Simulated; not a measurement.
# La5LuO9: the band gap up the ladder of functionals

An exercise on one series of results from a longer session: the logs are not shown, and one member is left open.

Code: an electronic-structure code. PAW datasets, plane waves. Note: simulated data, non-magnetic, for a generated structure that need not be the stable one.

## The structure to begin with

The cell was relaxed beforehand with r2SCAN.

The symmetry is Cm (No. 8, monoclinic); conventional cell a = 14.717 Å, b = 3.695 Å, c = 9.112 Å, β = 101.0°, 16.22 Å³ an atom. La has 7 O at 2.37–2.64 Å; La has 6 O at 2.34–2.66 Å; La has 7 O at 2.37–2.78 Å; La has 7 O at 2.37–2.83 Å.

Structure file:

```
CELL_PARAMETERS angstrom
7.35816 -1.84764 -0.05374
7.35816 1.84764 -0.05374
-1.66760 0.00000 8.95770
ATOMIC_POSITIONS crystal
La 0.36856 0.36856 0.51293
La 0.63521 0.63521 0.49500
La 0.96204 0.96204 0.18853
La 0.30782 0.30782 0.85974
La 0.68382 0.68382 0.13214
Lu 0.02710 0.02710 0.81842
O 0.87956 0.87956 0.72088
O 0.16433 0.16433 0.95805
O 0.21471 0.21471 0.61329
O 0.53589 0.53589 0.68202
O 0.47802 0.47802 0.35148
O 0.49426 0.49426 0.99455
O 0.81862 0.81862 0.02515
O 0.80432 0.80432 0.36595
O 0.12574 0.12574 0.28186
```

Set-up of the first run:

Contents of input.yaml:

```yaml
crystal:
  lattice:
    - [7.3581622423, -1.8476365337, -0.0537355529]
    - [7.3581622423, 1.8476365337, -0.0537355529]
    - [-1.6675962458, 0.0, 8.9577032033]
  atoms:
    - { symbol: La, position: [0.3685630134, 0.3685630134, 0.5129338351] }
    - { symbol: La, position: [0.6352081558, 0.6352081558, 0.4950004789] }
    - { symbol: La, position: [0.9620429344, 0.9620429344, 0.1885288671] }
    - { symbol: La, position: [0.3078211283, 0.3078211283, 0.8597374654] }
    - { symbol: La, position: [0.6838173025, 0.6838173025, 0.1321435543] }
    - { symbol: Lu, position: [0.0270995948, 0.0270995948, 0.8184246829] }
    - { symbol: O, position: [0.879560707, 0.879560707, 0.7208832296] }
    - { symbol: O, position: [0.1643305373, 0.1643305373, 0.9580477001] }
    - { symbol: O, position: [0.214705722, 0.214705722, 0.6132901193] }
    - { symbol: O, position: [0.5358851611, 0.5358851611, 0.6820215418] }
    - { symbol: O, position: [0.4780220124, 0.4780220124, 0.3514826278] }
    - { symbol: O, position: [0.4942552405, 0.4942552405, -0.0054537382] }
    - { symbol: O, position: [0.8186216152, 0.8186216152, 0.0251474817] }
    - { symbol: O, position: [0.8043246762, 0.8043246762, 0.3659509763] }
    - { symbol: O, position: [0.1257422091, 0.1257422091, 0.2818611775] }
kpoints:
  mp_grid: { grid: [8, 8, 4] }
  band_path:
    path:
      - [[0.0, 0.0, 0.0], [-0.2663535618984, 0.2663535618984, -1.203926454214e-18]]
      - [[0.2663535618984, 0.7336464381016, 7.984681472488e-17], [0.5, 0.5, 7.984681472488e-17], [0.0, 0.0, 0.0], [0.5, 0.5, -0.5], [0.2613298597604, 0.7386701402396, -0.5]]
      - [[-0.2613298597604, 0.2613298597604, -0.5], [-1.715332086454e-19, -1.715332086454e-19, -0.5], [0.0, 0.0, 0.0]]
      - [[-3.639901457402e-17, 0.5, -0.5], [0.0, 0.0, 0.0], [-2.894267606505e-17, 0.5, 3.992340736244e-17]]
    npoints: 10
hamiltonian:
  xc: pbe
scf:
  occupations: { method: fermi_dirac, width: 0.02 }
  n_extra_bands: 7
output:
  forces: true
  stress: true
  eigenvalues: true
  write_density: true
  write_potential: true
  elf: true
  volumetric_format: npy
```

Steps of the session up to this table: Band structure with PBE; r2SCAN at the same geometry; Single point with HSE06; Single point with PBE+SOC; PBE0 at the same geometry.

One table of the session follows, with a row left open; its other results are not shown here.

| level | gap (eV) |
| --- | --- |
| PBE | 3.37 |
| r2SCAN | 3.79 |
| HSE06 | 4.87 |
| PBE+SOC | 3.33 |
| PBE0 | ? |

**Question.** Estimate the row for PBE0.

The run gave: gap (eV): 5.61. In the column «gap (eV)» it is the highest.

Meshes: PBE 8×8×4, r2SCAN 8×8×4, HSE06 4×4×2, PBE+SOC 8×8×4, PBE0 4×4×2

The gap runs from 3.33 eV (PBE+SOC) to 5.61 eV (PBE0). Against HSE06, PBE is short by 1.50 eV, at 69 % of it, and r2SCAN 78 %. PBE0 lies 0.75 eV above HSE06, which differs from it by screening the long-range exchange.

Caveats from the session: Warnings in the runs' records: stress exchange threshold loose, stress scf threshold loose.

Timing: 5 timed runs behind this (inputs of 15 atoms) took 16 s to 2.6 min of wall time each (median 30 s), on one NVIDIA H100 GPU, with 2 threads of AMD EPYC 7R13 (Zen 3). Of these: PBE band structure, 16 s; r2SCAN single point, 18 s; HSE06 single point, 2.3 min; PBE0 single point, 2.6 min. The times give a sense of scale, and aren't a controlled comparison. The hosts were shared, so the times are rough. The program was a development build.
